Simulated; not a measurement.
A relaxation computed with an electronic-structure code, from input to last step.

```yaml
crystal:
  lattice:
    - [-4.03715382, 4.03715382, -4.03715382]
    - [4.03715382, 4.03715382, 4.03715382]
    - [4.03715382, -4.03715382, -4.03715382]
  atoms:
    - { symbol: Si, position: [0.2476812286, 0.005909178, 0.7493299345] }
    - { symbol: Si, position: [0.7498185707, 0.4994501487, 0.7543472667] }
    - { symbol: Si, position: [0.9981188038, 0.4977391426, 0.4956863805] }
    - { symbol: Si, position: [0.7506460387, 0.9979008608, 0.2527784915] }
    - { symbol: Si, position: [0.0031149895, 0.0004032231, 0.0073391585] }
    - { symbol: Si, position: [0.2530236735, 0.5060453623, 0.2590795215] }
    - { symbol: Si, position: [0.749453315, 0.2511304778, 0.9992933137] }
    - { symbol: Si, position: [0.4983257537, 0.4975555009, 0.9978611801] }
    - { symbol: Ti, position: [0.0010329935, 0.2549313406, 0.7511383336] }
    - { symbol: Ti, position: [0.4967861541, 0.9976910041, 0.4955793752] }
    - { symbol: Ti, position: [0.2488819329, 0.2480971475, 0.4970320558] }
    - { symbol: Ti, position: [0.4960025626, 0.7478669774, 0.7471069416] }
    - { symbol: Ti, position: [0.494307951, 0.2464898937, 0.2488422527] }
    - { symbol: Ti, position: [0.7458716277, 0.7447602293, 0.4943706667] }
    - { symbol: Ti, position: [0.0012851777, 0.747073421, 0.2492523839] }
    - { symbol: Ti, position: [0.2483718238, 0.7518639687, 0.9944329284] }
  symmetry: { detect: false }
basis:
  ecutwfc: 420
kpoints:
  mp_grid: { grid: [2, 2, 2], shift: [0.5, 0.5, 0.5] }
hamiltonian:
  xc: pbe
scf:
  occupations: { method: gaussian, width: 0.1 }
  lower_state_search: "off"
output:
  forces: true
  stress: true
  eigenvalues: true
relax:
  adjacent_minimum: "off"
  f_tol: 0.04
  max_steps: 50
  cell: { stress_tol: 0.3 }
```

```bash
dft run input.yaml --threads 4 --pin off --max-ram 9216MiB --backend cpu --events-out ev --progress --plain --runs-dir out
```

Theory: DFT PBE, scalar-relativistic, plane waves, PAW.

Of 18 frames 10 are shown, positions in Å and forces in eV/Å; the SCF threshold varies from step to step. Steps run on the plane waves of an earlier cell, with a Pulay correction in the pressure. The basis is chosen afresh for the last frame, the zero of the energies, and at times for earlier ones too; energy and pressure can step there, also at an unchanged geometry. Where two frames share a geometry here, they differ by under 2 meV/atom and 0.3 GPa.

```xyz
16
Lattice="-4.0372 4.0372 -4.0372 4.0372 4.0372 4.0372 4.0372 -4.0372 -4.0372" Properties=species:S:1:pos:R:3:forces:R:3 pbc="T T T" step=1 free_energy_over_end_meV_per_atom=218.79 pressure_GPa=-11.42
Si    2.0491   -2.0014   -4.0012   -0.3322    0.0206   -0.1819
Si    2.0346    1.9981   -4.0562   -0.3069   -0.0122    0.0977
Si   -0.0189    4.0378   -4.0213    0.5444   -0.0573   -0.1237
Si    2.0187    6.0386   -0.0223    0.1999   -0.4757    0.1240
Si    0.0187   -0.0154   -0.0406   -0.3013   -0.0184    0.2850
Si    2.0674    2.0185   -0.0245    0.0183    0.5849    0.1332
Si    2.0225    0.0052   -6.0461   -0.5361   -0.0474    0.4211
Si    4.0254   -0.0080   -4.0316    0.0773    0.0210   -0.0562
Ti    4.0575   -1.9991   -2.0074    0.4215   -0.4415   -0.1698
Ti    4.0230    4.0327    0.0215    0.2594    0.0604   -0.4221
Ti    2.0034   -0.0002   -2.0098    0.0876   -0.0873    0.0831
Ti    4.0330    2.0055   -1.9994    0.5253    0.4300   -0.2182
Ti    0.0041    1.9861   -2.0051   -0.4129    0.7892    0.2020
Ti    1.9914    4.0221   -2.0003    0.1860    0.0383   -0.4100
Ti    4.0171    2.0150    2.0046   -0.4034   -0.6651    0.2432
Ti    6.0474    0.0234   -1.9820   -0.0268   -0.1395   -0.0073
16
Lattice="-3.8838 3.9207 -3.8373 3.8865 3.9262 3.8401 3.8526 -3.9235 -3.8090" Properties=species:S:1:pos:R:3:forces:R:3 pbc="T T T" step=3 free_energy_over_end_meV_per_atom=101.06 pressure_GPa=1.79
Si    1.8604   -1.9192   -3.7885   -0.0986    0.0850    0.1770
Si    1.8597    1.9164   -3.7822   -0.0905   -0.0789    0.1095
Si    0.0642    3.9148   -3.8829    0.1465   -0.0159    0.0178
Si    2.0012    5.7728   -0.0218    0.1354   -0.2077   -0.1563
Si   -0.0335   -0.0166   -0.0515    0.0593    0.0074   -0.1550
Si    2.0048    2.0768   -0.0243    0.1144    0.2203   -0.1604
Si    1.8182   -0.0081   -5.6640   -0.1747   -0.0024    0.1642
Si    3.8439   -0.0020   -3.7639    0.0589   -0.0099    0.1357
Ti    3.9685   -1.9965   -1.9512   -0.0700   -0.0887   -0.1649
Ti    3.9015    3.9248    0.0505   -0.0883   -0.0032    0.3766
Ti    1.9270   -0.0010   -1.8476    0.0245   -0.0185   -0.0759
Ti    3.9664    1.9883   -1.9393   -0.0692    0.0831   -0.1827
Ti   -0.1025    2.1304   -1.8433   -0.0952    0.0213   -0.0422
Ti    1.9330    3.9231   -1.9571    0.1664   -0.0089    0.0053
Ti    3.7756    1.7791    1.9828   -0.0764    0.0080   -0.0246
Ti    5.8129   -0.0026   -1.8645    0.0575    0.0091   -0.0241
16
Lattice="-3.9321 3.9752 -3.7602 3.9304 3.9706 3.7573 3.9834 -3.9723 -3.8085" Properties=species:S:1:pos:R:3:forces:R:3 pbc="T T T" step=5 free_energy_over_end_meV_per_atom=85.06 pressure_GPa=-0.41
Si    1.8577   -1.8993   -3.7098   -0.1171   -0.0123   -0.0066
Si    1.8607    1.9002   -3.7155   -0.1328   -0.0028   -0.0101
Si    0.1357    3.9623   -3.8537   -0.1040    0.0012   -0.0065
Si    2.1067    5.7541   -0.1127   -0.0698    0.1407    0.0043
Si    0.0336   -0.0139   -0.1743    0.1736    0.0004   -0.0665
Si    2.1005    2.1958   -0.1127   -0.0479   -0.1460    0.0106
Si    1.8442   -0.0051   -5.5173    0.0198    0.0028    0.1689
Si    4.0213   -0.0016   -3.7332    0.1696    0.0014   -0.0744
Ti    4.0990   -2.0899   -2.0660   -0.0774   -0.1310    0.0146
Ti    3.9729    3.9700    0.1610    0.0659    0.0087    0.0831
Ti    2.1025    0.0009   -1.8331    0.3130    0.0017   -0.0478
Ti    4.0947    2.0752   -2.0565   -0.0709    0.1526    0.0047
Ti   -0.1615    2.2198   -1.7969    0.0194   -0.0776   -0.0427
Ti    2.0327    3.9727   -2.0282    0.0107   -0.0123   -0.0171
Ti    3.7708    1.7406    1.9544    0.0009    0.0701   -0.0528
Ti    5.9192   -0.0042   -1.8747   -0.1528    0.0024    0.0384
16
Lattice="-4.0479 4.0007 -3.6214 4.0500 3.9994 3.6180 4.1253 -3.9973 -3.6954" Properties=species:S:1:pos:R:3:forces:R:3 pbc="T T T" step=7 free_energy_over_end_meV_per_atom=63.56 pressure_GPa=0.40
Si    1.7509   -1.9540   -3.5557   -0.1422   -0.1112   -0.0654
Si    1.7517    1.9505   -3.5675   -0.1401    0.1355   -0.0477
Si    0.0862    3.9874   -3.6814    0.1254   -0.0060    0.2461
Si    2.2037    5.8503   -0.1524    0.0194    0.0481   -0.0313
Si    0.2617   -0.0089   -0.4342   -0.0815   -0.0176   -0.0957
Si    2.2012    2.1548   -0.1472    0.0000   -0.0388   -0.0265
Si    1.8910   -0.0016   -5.1064    0.1039   -0.0083    0.1192
Si    4.4118    0.0009   -3.6671    0.1141   -0.0031   -0.0965
Ti    4.2095   -2.2326   -2.1188    0.1224    0.0884    0.0682
Ti    4.0684    3.9994    0.3623    0.0337   -0.0033   -0.1328
Ti    2.4794    0.0074   -1.8953   -0.5627   -0.0093   -0.6256
Ti    4.2128    2.2281   -2.1139    0.1406   -0.0885    0.0499
Ti   -0.2309    2.2259   -1.6975   -0.0297    0.3995    0.2730
Ti    2.1028    3.9950   -1.9980   -0.1677   -0.0026   -0.0432
Ti    3.8139    1.7581    1.9112   -0.0269   -0.3760    0.2927
Ti    6.0010    0.0006   -1.7341    0.4914   -0.0070    0.1155
16
Lattice="-4.0050 4.0785 -3.6425 4.0177 4.0921 3.6435 4.0116 -4.0795 -3.6500" Properties=species:S:1:pos:R:3:forces:R:3 pbc="T T T" step=9 free_energy_over_end_meV_per_atom=37.02 pressure_GPa=0.23
Si    1.4665   -2.0627   -3.5225    0.0770    0.2758    0.0105
Si    1.4525    2.0643   -3.5462    0.0529   -0.2976    0.0062
Si   -0.1621    4.0937   -3.5953   -0.0388   -0.0614   -0.0532
Si    2.2899    6.0965   -0.2218   -0.0314    0.0898   -0.0445
Si    0.3660   -0.0067   -0.5241    0.0639   -0.0018   -0.0782
Si    2.2942    2.0724   -0.2070   -0.0845   -0.0306   -0.0358
Si    1.7922   -0.0022   -4.8610   -0.1353    0.0150   -0.2429
Si    4.6549   -0.0053   -3.6021    0.1474    0.0141   -0.0215
Ti    4.1778   -2.3121   -2.1653    0.0728   -0.0182   -0.0127
Ti    3.8952    4.0877    0.4380   -0.3878    0.0030   -0.2205
Ti    2.4944    0.0166   -2.2195    0.4623   -0.0090    0.3216
Ti    4.2073    2.3093   -2.1561    0.0865    0.0156    0.0407
Ti   -0.3325    2.3360   -1.5321   -0.0497    0.1690    0.1109
Ti    2.0697    4.0683   -2.0709   -0.0203   -0.0043   -0.0191
Ti    3.6717    1.7428    2.1257   -0.0663   -0.1580    0.0484
Ti    5.8955    0.0084   -1.4717   -0.1490   -0.0014    0.1902
16
Lattice="-3.9169 4.1727 -3.5631 3.9276 4.1795 3.5593 3.9996 -4.1688 -3.6420" Properties=species:S:1:pos:R:3:forces:R:3 pbc="T T T" step=10 free_energy_over_end_meV_per_atom=21.21 pressure_GPa=0.26
Si    1.4296   -2.0394   -3.4393    0.1639   -0.0430    0.0043
Si    1.4105    2.0413   -3.4611    0.1425    0.0140   -0.0299
Si   -0.1699    4.1745   -3.4689   -0.0780    0.0289   -0.1971
Si    2.2734    6.3154   -0.3229    0.1134    0.0672   -0.0133
Si    0.4559   -0.0089   -0.6028    0.0045    0.0051   -0.1187
Si    2.2629    2.0461   -0.3066    0.1271   -0.0673   -0.0043
Si    1.7245    0.0017   -4.8273    0.2949    0.0113   -0.1140
Si    4.8292    0.0081   -3.6001   -0.0083   -0.0198    0.1541
Ti    4.1742   -2.3564   -2.2341   -0.1895    0.0242   -0.2290
Ti    3.7266    4.1786    0.3726   -0.6184   -0.0139   -0.0254
Ti    2.6172    0.0109   -2.2960    0.3376    0.0016    0.4271
Ti    4.2011    2.3506   -2.2208   -0.1848    0.0099   -0.2143
Ti   -0.3808    2.4366   -1.4340   -0.0265    0.0345   -0.0835
Ti    2.1108    4.1610   -2.1118   -0.2853   -0.0016    0.0003
Ti    3.5303    1.7355    2.1300   -0.0183   -0.0416   -0.0983
Ti    5.8245    0.0039   -1.3552    0.2251   -0.0093    0.5418
16
Lattice="-3.8168 4.1968 -3.4996 3.8237 4.2048 3.5007 4.0700 -4.1978 -3.7539" Properties=species:S:1:pos:R:3:forces:R:3 pbc="T T T" step=12 free_energy_over_end_meV_per_atom=3.07 pressure_GPa=0.08
Si    1.5347   -2.0333   -3.5087    0.1051   -0.0681   -0.0130
Si    1.5228    2.0228   -3.5213    0.0981    0.0883   -0.0069
Si   -0.1178    4.2063   -3.4593   -0.0415   -0.0149   -0.2362
Si    2.2873    6.4020   -0.4147    0.0341   -0.0803   -0.0008
Si    0.5761   -0.0061   -0.7350   -0.1284   -0.0026    0.0446
Si    2.2723    2.0060   -0.4016    0.0520    0.0407   -0.0093
Si    1.8364   -0.0020   -4.8956   -0.1472   -0.0069   -0.0352
Si    4.9402   -0.0031   -3.5672    0.0773    0.0181   -0.0145
Ti    4.1381   -2.4617   -2.4592   -0.1730   -0.1935    0.0580
Ti    3.6349    4.1992    0.2436   -0.0962    0.0140   -0.0256
Ti    2.7476    0.0008   -2.3379   -0.0534    0.0188    0.0190
Ti    4.1562    2.4523   -2.4499   -0.1760    0.1787    0.0580
Ti   -0.3692    2.4849   -1.4523    0.2852    0.0020    0.0072
Ti    1.9708    4.1869   -2.0439    0.0457    0.0209    0.1365
Ti    3.4492    1.7119    2.0508    0.2797   -0.0181    0.0112
Ti    5.9425    0.0016   -1.2580   -0.1615    0.0030    0.0071
16
Lattice="-3.8137 4.1929 -3.5325 3.8176 4.1970 3.5327 4.0463 -4.1931 -3.7653" Properties=species:S:1:pos:R:3:forces:R:3 pbc="T T T" step=14 free_energy_over_end_meV_per_atom=0.30 pressure_GPa=0.03
Si    1.5446   -2.0326   -3.5435    0.0157   -0.0025   -0.0395
Si    1.5355    2.0257   -3.5537    0.0299    0.0061   -0.0326
Si   -0.1436    4.1946   -3.5064   -0.0024   -0.0011   -0.0160
Si    2.2740    6.3775   -0.3946   -0.0029   -0.0337    0.0541
Si    0.5487   -0.0069   -0.7250   -0.0627    0.0030    0.0095
Si    2.2659    2.0099   -0.3840    0.0081    0.0289    0.0414
Si    1.8256   -0.0034   -4.9258   -0.0205    0.0006   -0.0136
Si    4.9141   -0.0006   -3.5653    0.0184   -0.0036   -0.0178
Ti    4.0890   -2.4911   -2.4512    0.0199    0.0016   -0.0606
Ti    3.6237    4.1933    0.2629   -0.0665   -0.0035   -0.0040
Ti    2.7088    0.0007   -2.3388   -0.0291    0.0026    0.0203
Ti    4.0984    2.4808   -2.4436    0.0085    0.0068   -0.0768
Ti   -0.3215    2.4814   -1.4714   -0.0124   -0.0078    0.0348
Ti    1.9389    4.1856   -2.0443    0.0333    0.0058   -0.0020
Ti    3.4919    1.7060    2.0613   -0.0138    0.0066    0.0465
Ti    5.8879    0.0010   -1.2625    0.0766   -0.0099    0.0562
16
Lattice="-3.7811 4.2003 -3.5310 3.7808 4.2002 3.5312 4.0457 -4.2005 -3.7958" Properties=species:S:1:pos:R:3:forces:R:3 pbc="T T T" step=16 free_energy_over_end_meV_per_atom=-0.07 pressure_GPa=0.02
Si    1.5532   -2.0378   -3.5747    0.0088   -0.0032   -0.0051
Si    1.5519    2.0287   -3.5765    0.0133    0.0079    0.0031
Si   -0.1355    4.1961   -3.5145   -0.0017    0.0021    0.0029
Si    2.2641    6.3782   -0.3948    0.0020   -0.0068   -0.0048
Si    0.5443   -0.0045   -0.7269   -0.0074   -0.0005    0.0010
Si    2.2637    2.0140   -0.3938    0.0037    0.0055   -0.0071
Si    1.8323   -0.0041   -4.9547   -0.0171   -0.0052    0.0044
Si    4.9065   -0.0039   -3.5955    0.0248   -0.0007   -0.0079
Ti    4.0856   -2.4888   -2.4924   -0.0333   -0.0353   -0.0198
Ti    3.5988    4.1965    0.2589   -0.0168   -0.0064    0.0454
Ti    2.6958   -0.0045   -2.3553    0.0354    0.0056    0.0110
Ti    4.0854    2.4792   -2.4912   -0.0315    0.0369   -0.0241
Ti   -0.3113    2.4812   -1.4763   -0.0052    0.0310   -0.0192
Ti    1.9452    4.1952   -2.0510    0.0011    0.0002    0.0460
Ti    3.4696    1.7108    2.0536   -0.0029   -0.0301   -0.0088
Ti    5.8594   -0.0041   -1.2763    0.0267   -0.0011   -0.0169
16
Lattice="-3.7784 4.2019 -3.5306 3.7784 4.2020 3.5306 4.0482 -4.2019 -3.8005" Properties=species:S:1:pos:R:3:forces:R:3 pbc="T T T" step=18 free_energy_over_end_meV_per_atom=0.00 pressure_GPa=-0.05
Si    1.5556   -2.0387   -3.5781    0.0078    0.0053    0.0037
Si    1.5558    2.0306   -3.5783    0.0059   -0.0063    0.0029
Si   -0.1332    4.1977   -3.5149   -0.0021    0.0009   -0.0038
Si    2.2682    6.3781   -0.3987   -0.0096    0.0226    0.0073
Si    0.5468   -0.0043   -0.7314    0.0011    0.0003    0.0131
Si    2.2674    2.0169   -0.3984   -0.0050   -0.0193    0.0066
Si    1.8287   -0.0040   -4.9554    0.0010   -0.0013    0.0035
Si    4.9164   -0.0040   -3.5988   -0.0252   -0.0006    0.0232
Ti    4.0797   -2.4954   -2.5045    0.0193    0.0019   -0.0055
Ti    3.5971    4.1976    0.2671   -0.0074    0.0003   -0.0221
Ti    2.7046   -0.0039   -2.3589   -0.0005   -0.0019   -0.0122
Ti    4.0798    2.4873   -2.5045    0.0196   -0.0030   -0.0046
Ti   -0.3114    2.4872   -1.4789   -0.0012    0.0000    0.0020
Ti    1.9478    4.1976   -2.0474   -0.0100    0.0009   -0.0033
Ti    3.4667    1.7064    2.0518    0.0017    0.0005    0.0002
Ti    5.8624   -0.0039   -1.2764    0.0046   -0.0004   -0.0110
```

Time: 100 s on 4 threads of AMD EPYC 7R43 64-Core Processor (Zen 3), with other jobs on the host, peak memory 0.77 GiB.

The k mesh is coarse.